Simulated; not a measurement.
CsZr2P3O12 — field gradients at the nuclei

The cell is an entry of the Crystallography Open Database (COD), ions relaxed with PBE at fixed cell.

Space group R-3c:H (No. 167); a = 8.5758, c = 24.9061 Å, γ = 120.00°.

| site | Wyckoff | site symmetry | x | y | z |
| --- | --- | --- | --- | --- | --- |
| Cs | 6b | -3. | 0.0000 | 0.0000 | 0.5000 |
| Zr | 12c | 3. | 0.0000 | 0.0000 | 0.6534 |
| P | 18e | .2 | 0.3845 | 0.3333 | 0.0833 |
| O13 | 36f | 1 | 0.8145 | 0.5540 | 0.0363 |
| O25 | 36f | 1 | 0.9743 | 0.7962 | 0.1038 |

One atom of each set is listed; the run and its k-mesh use a cell of 36 atoms with edges of 9.67, 9.67, 9.67 Å.

All values are calculated (DFT, r2SCAN, plane waves and PAW, scalar-relativistic, 500 eV cutoff, Γ-centred 3×3×3 k-points, Fermi–Dirac smearing 0.02 eV), not measured.

V_zz is the principal component of the electric field gradient with the largest magnitude, η = (V_xx − V_yy)/V_zz and C_Q = eQV_zz/h.

133Cs: I = 7/2, Q = -3.430 mb; ⁹¹Zr: I = 5/2, Q = -176.0 mb; 17O: I = 5/2, Q = -25.58 mb. Nuclear quadrupole moments: year-2017 set (Pyykkö).

```
site  atoms                                                     first shell  V_zz (10²¹ V/m²)     η  C_Q (MHz)
  Cs      2                                             12 O at 3.07–3.45 Å            -11.27  0.00      0.934
  Zr      4                                              6 O at 2.06–2.08 Å             -2.77  0.00       11.8
   P      6                                                   4 O at 1.54 Å             -0.68  0.32          –
 O13     12                       1 P at 1.54 Å, 1 Zr at 2.08 Å, angle 141°              9.11  0.07      -5.64
 O25     12  1 P at 1.54 Å, 1 Zr at 2.06 Å, angle 163°; also 1 Cs at 3.07 Å              9.44  0.09      -5.84
```

An axis of threefold or higher order runs through Cs and Zr, so V_zz lies along it and η is zero. At O13 and O25 V_zz points along the shorter of its two bonds, to P (within 4°) in each case.

P has no stable isotope with a ground-state quadrupole moment in the table, so no C_Q is given.

The largest force is 0.5 eV/Å, so the atoms aren't at the calculated equilibrium and relaxing them would move these values. Without spin–orbit coupling (the program notes it for Cs and Zr) the gradients can shift by some per cent, and by up to a factor of two, as the program warns.

The run took 2.2 min of wall time (2.2 min of CPU time) and 2.6 GiB at its peak, on 1 thread of Arm Neoverse V2 (aarch64; 8 cores open to the job, memory cap 3.0 GiB, no GPU), a shared host with a load of 0.3 a core.
